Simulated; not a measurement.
**Is this BaTe structure stable?**

The cell was found from a structure generator's guess, not taken from experiment.

These are results of DFT PBE, scalar-relativistic, plane waves, PAW, not measurements. Plane waves to 420 eV, a 6×6×4 mesh through Γ for the 4-atom cell and 0.02 eV Gaussian smearing; no spin polarisation.

Space group P6_3/mmc (No. 194). a = 4.898 Å, b = 4.898 Å, c = 8.590 Å, α = 90.00°, β = 90.00°, γ = 120.00°
```csv
atom,site,symmetry,x,y,z
Ba,2a,-3m.,0.0000,0.0000,0.0000
Te,2d,-6m2,0.3333,0.6667,0.7500
```

Formation energies are uncorrected and refer to the elements' standard structures at the same level.

**Question.** These tests were run: energy against the elements; random kick, then relaxation without symmetry; phonons on a 2×2×1 q mesh. What do they show?

**Answer.**

| test | result |
| --- | --- |
| energy against the elements | −1.747 eV/atom |
| random kick, then relaxation without symmetry | returns |
| phonons on a 2×2×1 q mesh | no imaginary mode on the mesh |

It fails none of these tests. Other phases of the system weren't compared here, so this isn't yet thermodynamic stability.

These runs have no spin–orbit coupling, which can matter for Te. The reference form of Te is held partly by dispersion forces, which this level lacks. The kick test ran on a coarse mesh. The run for the phonons used a 6×6×4 k mesh.

Wall-clock times, where recorded: PBE single point (4 atoms), 5.4 s; PBE cell relaxation (4 atoms), 28 s; PBE phonon run, 7.5 min. They ran on one thread of Intel Xeon Platinum 8375C (Ice Lake). The times give a sense of scale, and aren't a controlled comparison. The hosts were shared, so the times are rough. The program was a development build.
